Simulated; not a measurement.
LiRhO2 (R-3m): G0W0 and the treatment of frequencies and band sums

```
Rh Li O
1.0
     1.45715    0.84129    4.56767
    -1.45715    0.84129    4.56767
     0.00000   -1.68257    4.56767
Rh Li O
1 1 2
Direct
  0.00000 0.00000 0.00000
  0.50000 0.50000 0.50000
  0.25000 0.25000 0.25000
  0.75000 0.75000 0.75000
```

Held fixed:

* orbitals: PBE
* datasets: soft PAW set, first generation
* k mesh: 4×4×4
* response cutoff: 200 eV
* wave cutoff: 420 eV
* spin-orbit coupling: off

The gap is read from k = (0, 0, -0.5) to k = (0.25, 0.25, -0.5), linearised, between the Kohn-Sham band edges among the points solved. Runs with cut sums weigh the q → 0 term analytically. The completed-sum build treats it its own way, which on a coarse mesh shifts the gap as well.

```csv
treatment,KS gap (eV),G0W0 gap (eV)
"contour deformation, sums cut at 216 empty bands",1.47,2.78
"plasmon pole fitted at 30.05i eV, sums cut at 216 empty bands",1.47,2.86
"contour deformation, 89 empty bands and completed sums (trial build, its own q → 0 term)",1.47,?
```

Task: Fill in the row for contour deformation, 89 empty bands and completed sums (trial build, its own q → 0 term).

Result: G0W0 gap 2.89 eV.

Soft PAW datasets can miss an all-electron G0W0 gap by more than 5 %. The cell is a model at fixed atoms and needn't be the relaxed known crystal. Points k are given in fractions of the reciprocal vectors. The mesh is coarse, so these are values at the stated settings, not converged ones. Band sums or response are cut, so the gap isn't at its basis limit. The gap is read on the mesh, and the crystal's band edges can lie off it.
